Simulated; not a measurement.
Level of theory: DFT PBE, scalar-relativistic, plane waves, PAW. All cells share a 420 eV cutoff and Γ-centred k meshes spaced at most about 0.3 Å⁻¹ (about 0.25 or finer for metals, 2π included). No spin polarisation.

These are static total energies at zero pressure.

Two relaxed structures of Si₃C:

1.

```
CELL_PARAMETERS angstrom
3.63337 -6.64321 0.00000
3.63337 6.64321 0.00000
0.00000 0.00000 2.52921
ATOMIC_POSITIONS crystal
Si 0.20635 0.79365 0.75000
Si 0.79365 0.20635 0.25000
Si 0.17057 0.45165 0.75000
Si 0.82943 0.54835 0.25000
Si 0.45165 0.17057 0.25000
Si 0.54835 0.82943 0.75000
C 0.47050 0.52950 0.75000
C 0.52950 0.47050 0.25000
```

2.

```
CELL_PARAMETERS angstrom
6.49957 0.00000 0.00000
-3.24978 5.62879 0.00000
0.00000 0.00000 2.76809
ATOMIC_POSITIONS crystal
Si 0.39247 0.19623 0.75000
Si 0.80377 0.19623 0.75000
Si 0.80377 0.60753 0.75000
Si 0.60753 0.80377 0.25000
Si 0.19623 0.80377 0.25000
Si 0.19623 0.39247 0.25000
C 0.66667 0.33333 0.25000
C 0.33333 0.66667 0.75000
```

Task: Which is lower in energy, and by how much?

Result: Cell 1 is lower, by 97 meV/atom. Cell 1 has space group Cmcm (No. 63), 15.3 Å³/atom and no gap on its mesh; cell 2 has space group P6_3/mmc (No. 194), 12.7 Å³/atom and no gap. Counting Si atoms around C (those within 1.25 times the shortest such distance or 1.15 times the sum of covalent radii), cell 1 has C 2 and cell 2 has C 6. Cell 1 holds Si–Si chains (shortest 2.45 Å) and C–C chains (shortest 1.49 Å); in cell 2 the shortest Si–Si distance is 2.61 Å, near bonding range too and the shortest C–C distance is 2.77 Å. The lower one is the more open, so pressure narrows the difference. Even the lower one lies +0.58 eV/atom against the reference forms of the elements (uncorrected), so neither is stable at this level. Both come from invented guesses. The lowest form computed isn't among them: it has Si and C ordered on diamond sites, space group Pmmn (No. 59), 15.0 Å³/atom and lies 0.40 eV/atom below the best shown.

Cells relaxed within their symmetry can be saddle points. Some structure types and database cells were kept out of the candidates from the start, so a known form may be missing.

The ordering follows carbon's preference for a few short, directed bonds. In cell 1 each carbon has two carbon and two silicon neighbours, so the chain resembles a saturated hydrocarbon backbone with silicon in place of hydrogen, and its C–C distance of 1.49 Å is close to a single bond. In cell 2 carbon sits among six silicon atoms. With only four valence orbitals it cannot form six full two-electron bonds, so the bonding there must be spread over several centres. Denser packing evidently doesn't repay that loss at zero pressure.

Four neighbours around carbon are not enough, however: the diamond-site arrangement lies far lower, probably because it gives silicon a tetrahedral environment too, which the chain structure achieves poorly. The missing gap in cell 1 fits such incomplete saturation of silicon, though PBE can also close a small gap.

The elements are a lenient reference here, since silicon carbide plus leftover silicon is the more stable competitor at this composition.
